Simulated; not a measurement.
**Structures of Y$_{2}$Pd$_{2}$Pb: which is lowest?**

Plane-wave DFT with scalar-relativistic PAW potentials, cutoff 420 eV, Γ-centred meshes chosen by cell and gap, Gaussian smearing with energies taken to zero width. Every cell was relaxed (cell and atoms) in a run of its own, within the symmetry of its start. Functional: PBE.

Relaxed structures (starts from databases or built by putting these elements on another compound's sites):
A. P-3m1, 5 atoms in the computed cell, a = 4.924 Å, c = 5.929 Å; sites (symmetry × multiplicity) Y 3m. × 2, Pd 3m. × 2, Pb -3m. × 1; start: built
B. I4/mmm, 5 atoms in the computed cell, a = 5.439 Å, c = 8.402 Å; sites (symmetry × multiplicity) Y -4m2 × 4, Pd 4mm × 4, Pb 4/mmm × 2; start: built

Q: Rank them by energy. Could pressure change the order?

A:
| structure | group | E − E(lowest) (meV/atom) | V (Å³/atom) | gap on mesh (eV) |
| --- | --- | --- | --- | --- |
| A | P-3m1 | 0.0 | 24.90 | 0.00 |
| B | I4/mmm | 25.9 | 24.85 | 0.00 |

A is lowest, 26 meV/atom under B. The two lowest differ in volume by under 3 %, too little for a first-order estimate of what pressure does to that pair (other pairs aren't weighed here); with rigid cells even 3 % in favour of the higher one would need about 6 GPa. Other structures may lie lower than all of these, and vibrations aren't counted.

Spin-orbit coupling is left out, which matters for the bands of heavy elements. For Tl, Pb and Bi spin-orbit coupling shifts energies too.

Run times: of two timed runs behind this (PBE cell relaxation; inputs of 5 atoms), the shorter took 97 s of wall time and the longer 2 min, on one thread of Arm Neoverse V2. Launch command: `dft run input.yaml --threads 1 --pin off --max-ram 2560MiB --backend cpu --events-out ev --progress --plain --runs-dir out`. The hosts were shared with other jobs. The program was a development build.
